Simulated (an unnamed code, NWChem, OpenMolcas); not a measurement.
**Errors in the atomisation enthalpy at 298 K**

10 molecules of light elements (H to F); the atomisation enthalpy at 298 K in kJ/mol, computed less measured. Shapes, held fixed at every level: PBE0-D4/def2-TZVP. Flexible molecules stand in one conformer, not always the lowest. Thermal terms are harmonic and unscaled (PBE0-D4/def2-TZVP); the spin-orbit lowering of the free atoms is taken from their spectra. Programs: unnamed code, NWChem 7.3.0, OpenMolcas 26.06. A level may come from different programs for different species; with the same settings they agree closely. Measured values: Active Thermochemical Tables, CRC Handbook of Chemistry and Physics, NIST-JANAF tables.

Levels: A = PBE0/cc-pVDZ; B = B3LYP/6-31G* (Cartesian functions); C = CAM-B3LYP/cc-pVDZ.

| molecule | from tabulated heats | A | B | C |
| --- | --- | --- | --- | --- |
| C2F3N (SMILES N#CC(F)(F)F) | 2640 | -15 | +1 | -12 |
| C2H3F3 (1,1,1-trifluoroethane) | 3070 | -18 | +11 | -4 |
| C3H6 (propene) | 3438 | -36 | -16 | -50 |
| C2H7N (ethanamine) | 3480 | -52 | -22 | -45 |
| C2H7N (dimethylamine) | 3448 | -49 | -10 | -39 |
| C3H6O (SMILES C=CCO) | 3832 | -55 | -48 | -65 |
| C3H6O (SMILES CC(C)=O) | 3924 | -38 | -18 | -50 |
| C4H6 (1-butyne) | 4010 | -46 | -39 | -75 |
| C4H6 (2-butyne) | 4030 | -37 | -27 | -69 |
| C3H7F (2-fluoropropane) | 4049 | -27 | +7 | -26 |

Question: Which level does best on this set, which worst, and which err to one side?

Answer: 
```tsv
level	kind	mean error	mean absolute error	worst case
PBE0/cc-pVDZ	global hybrid	-37.3	37.3	C3H6O (allyl alcohol)
B3LYP/6-31G* (Cartesian functions)	global hybrid	-16.1	19.9	C3H6O (allyl alcohol)
CAM-B3LYP/cc-pVDZ	range-separated hybrid	-43.5	43.5	C4H6 (1-butyne)
```

On this set B3LYP/6-31G* (Cartesian functions) has the smallest mean absolute error and CAM-B3LYP/cc-pVDZ the largest. PBE0/cc-pVDZ is too low in 10 of 10; B3LYP/6-31G* (Cartesian functions) is too low in 7 of 10; CAM-B3LYP/cc-pVDZ is too low in 10 of 10. The heats of C2F3N, C2H3F3 come from older tables and can be uncertain by 10 kJ/mol or more. The tabulated value of C3H7F is in doubt (older tables, estimates, or at odds with other calculations) and kept here. Over the 9 molecules whose values aren't doubted the mean absolute errors are A 38.4; B 21.3; C 45.4. The set is small.

All three levels mainly underbind, as expected of double-zeta bases: free atoms are described fairly well, while the bonding density in molecules needs more flexibility than these small bases give. B3LYP's lead therefore belongs to the combination with 6-31G*, probably helped by error cancellation, and doesn't rank the functional itself above the other two.

PBE0 and CAM-B3LYP share a basis and can be compared directly. PBE0 is closer for the hydrocarbons and both oxygen compounds, but CAM-B3LYP is closer for both amines, so the order of their mean errors isn't a uniform ranking. The gap is widest for the butynes, where CAM-B3LYP reaches -75 and -69 against -46 and -37 for PBE0.

Errors also fail to cancel fully between isomers. Every level underbinds allyl alcohol more than acetone, ethanamine more than dimethylamine, and 1-butyne more than 2-butyne. For the first pair, the O–H bond's need for polarisation functions on hydrogen, absent from 6-31G*, may contribute to B3LYP's large contrast, -48 against -18.

Time and hardware: PBE0-D4/def2-TZVP vibrational analysis in the unnamed code (8 runs, 6 to 11 atoms), 38 s to 2.3 min each on 2 threads. The times give a sense of scale. Some hosts were shared, and the unnamed code was a development build.
